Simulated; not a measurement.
The calculation used DFT PBE, scalar-relativistic, plane waves, PAW. Settings: cutoff 420 eV, Γ-centred meshes spaced at most about 0.3 Å⁻¹, and about 0.25 Å⁻¹ or finer for metals (2π included), Gaussian smearing. No spin polarisation.

Temperature and zero-point effects are left out.

Question: Order these relaxed structures of La3YO2 by energy, lowest first, with the energy over the lowest of them.
A. Space group P4/mmm (No. 123), tetragonal, a = 4.945 Å, c = 5.485 Å. La on a site of symmetry mmm has 2 O at 2.74 Å, 8 La at 3.50–3.69 Å and 4 Y at 3.69 Å; La on a site of symmetry 4/mmm is surrounded by 4 O at 2.47 Å, 4 Y at 3.50 Å and 8 La at 3.69 Å; Y is surrounded by 4 O at 2.47 Å and 12 La at 3.50–3.69 Å; O has 2 La at 2.47 Å, 2 Y at 2.47 Å and 2 La at 2.74 Å.
B. Space group Amm2 (No. 38), orthorhombic, a = 3.633 Å, b = 7.759 Å, c = 10.633 Å. La on a site of symmetry m is surrounded by 1 O at 2.37 Å, 2 O at 2.66 Å, 8 La at 3.52–4.01 Å and 4 Y at 3.74–3.78 Å; La on a site of symmetry mm2 is surrounded by 1 O at 2.78 Å, 6 La at 3.52–3.63 Å, 2 Y at 3.89 Å and 4 La at 4.01 Å; Y has 3 O at 2.24–2.30 Å, 2 Y at 3.63 Å and 10 La at 3.74–3.89 Å; O on its first site has 1 Y at 2.30 Å and 5 La at 2.66–2.78 Å; 1 more site not described.

Answer: A (0 meV/atom), B (29 meV/atom). Counting O atoms around La and Y (those within 1.25 times the shortest such distance or 1.15 times the sum of covalent radii, 1.27 where that leaves under three; a plus sign parts nearer from farther groups; a slash parts the counts of unlike sites): A has La 2/4, Y 4; B has La 1/1+2, Y 3. Both come from invented guesses.

The k mesh leaves some 4 meV/atom of noise in the energy of each metallic cell. Cells relaxed within their symmetry can be saddle points. Some structure types and database cells were kept out of the candidates from the start, so a known form may be missing.
